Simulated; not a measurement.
This is a relaxation of cell and atoms with the program on an ordered 4-atom cell of Ga2AsN on the zincblende lattice (R3m); the level of theory is r2SCAN. The starting cell comes from a relaxation with PBE.

```yaml
crystal:
  lattice:
    - [1.8154421389, 1.0481460076, 6.0906594953]
    - [-1.8154421389, 1.0481460076, 6.0906594953]
    - [0.0, -2.0962920151, 6.0906594953]
  atoms:
    - { symbol: "N", position: [0.0008254094, 0.0008254094, 0.0008254094] }
    - { symbol: As, position: [0.5022776383, 0.5022776383, 0.5022776383] }
    - { symbol: Ga, position: [0.6385228319, 0.6385228319, 0.6385228319] }
    - { symbol: Ga, position: [0.1083741204, 0.1083741204, 0.1083741204] }
kpoints:
  mp_grid: { grid: [8, 8, 8] }
hamiltonian:
  xc: r2scan
scf:
  occupations: { method: fermi_dirac, width: 0.02 }
relax:
  f_tol: 0.005
  cell: {}
```

The output follows, shortened, with numbered blanks.
```
Pseudopotential: N, paw, valence charge 5, recommended cutoff 500 eV (meta_gga)
Pseudopotential: As, paw, valence charge 15, recommended cutoff 500 eV (meta_gga)
Pseudopotential: Ga, paw, valence charge 13, recommended cutoff 500 eV (meta_gga)
Functional definition: r2SCAN
Crystal: 4 atoms, lattice volume = 69.538 Å³
[1]
Bands: 28, of which v1, the nominal top of the filled ones, is band 23 counted from 1 (22 counted from 0)
Symmetry: 6 space group operations
Space group: R3m (ITA 160)
k-points: 65 of 512 (time reversal used)
preconditioner: auto → LDOS  [σ=0.020 eV  ℏωp=26.7 eV  β→1.0]
relax step 1: F+E_penalty+E_count = -12830.51706303 eV  max|allowed force component| = 2.139e-1 eV/Å  Δτ_max = 0.0000 Å  P = -3.890 GPa  Ω = 69.538 Å³
--- Relaxed structure (5 steps of the walk, 5 accepted, 1 SCFs on fresh bases) ---
[2]
```

Task: What stood in the gaps? They hold the relaxed structure, cutoff and plane waves at Γ.

Result:
```
[1]
Basis set: ecut = 500 eV, 1763 PW (Γ), FFT grids on a1−a3, a2−a3, a3
[2]
  F+E_penalty+E_count = -12830.55570606 eV   max|allowed force component| = 3.430e-3 eV/Å
  cell:  # Å, volume = 66.8882 Å³
    - [1.796427, 1.037168, 5.983282]
    - [-1.796427, 1.037168, 5.983282]
    - [0.000000, -2.074336, 5.983282]
  atoms:
    - { symbol: N, position: [0.000859, 0.000859, 0.000859] }
    - { symbol: As, position: [0.501951, 0.501951, 0.501951] }
    - { symbol: Ga, position: [0.637832, 0.637832, 0.637832] }
    - { symbol: Ga, position: [0.109358, 0.109358, 0.109358] }
```
The trailing digits, and the zero of the energies, depend on the potentials and thresholds.

The cell comes from a prototype generator: it can be a known phase or a hypothetical one. Spin polarisation is off.

The runs are scalar-relativistic, without spin-orbit coupling.

Wall time of the runs with 4 atoms in the input: PBE band structure, 5.8 s; PBE relaxation, 44 s; r2SCAN relaxation, 46 s. They ran on 2 threads (processor not recorded). Each time covers all that its run computed. The program was a development build.
